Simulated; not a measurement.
**Ru, diamond: geometry optimisation**

Method: DFT, LDA (PW92), plane waves (420 eV) with PAW, scalar-relativistic. (PAW data from PBE, frozen cores regenerated.)

k-point mesh 10×10×10, Fermi-Dirac smearing 0.1 eV, no spin polarisation. Cell and atoms relax.

Starting structure:

```yaml
crystal:
  lattice:
    - [0.0, 2.635171402, 2.635171402]
    - [2.635171402, 0.0, 2.635171402]
    - [2.635171402, 2.635171402, 0.0]
  atoms:
    - { symbol: Ru, position: [0.125, 0.125, 0.125] }
    - { symbol: Ru, position: [0.875, 0.875, 0.875] }
hamiltonian:
  xc: lda
  pseudopotentials:
    kind: paw
    paw:
      Ru: "pseudopotentials/Ru.paw"
basis:
  ecutwfc: 420
  fft_grid_basis: typed
kpoints:
  mp_grid: { grid: [10, 10, 10], shift: [0, 0, 0] }
magnetization:
  spin_polarized: false
scf:
  occupations: { method: fermi_dirac, width: 0.1 }
relax:
  max_steps: 60
  f_tol: 0.01
  cell: {}
```

Problem. The pressure at the start is 10.5 GPa. By how much does the volume change?

Solution. From 18.30 to 19.21 Å³ per atom, 5.0 %. The final cell has a = 5.356 Å.

Problem. How much energy does the relaxation gain?

Solution. 28.5 meV per atom.

Path of the relaxation (the plane waves are chosen anew near the end, which can shift the energy a little):

```
step  E − E(final) (meV/atom)  V (Å³/atom)  P (GPa)  max force (eV/Å)
   0                    28.50       18.299    10.50             0.000
   1                     3.59       19.541    -3.22             0.000
   2                     0.17       19.235    -0.28             0.000
   3                     0.14       19.208     0.00             0.000
   4                     0.00       19.208     0.01             0.000
```

Cost: the run behind this (2 atoms in its input) took 4.2 s (wall time) on 2 threads (processor not recorded). The program was a development build.
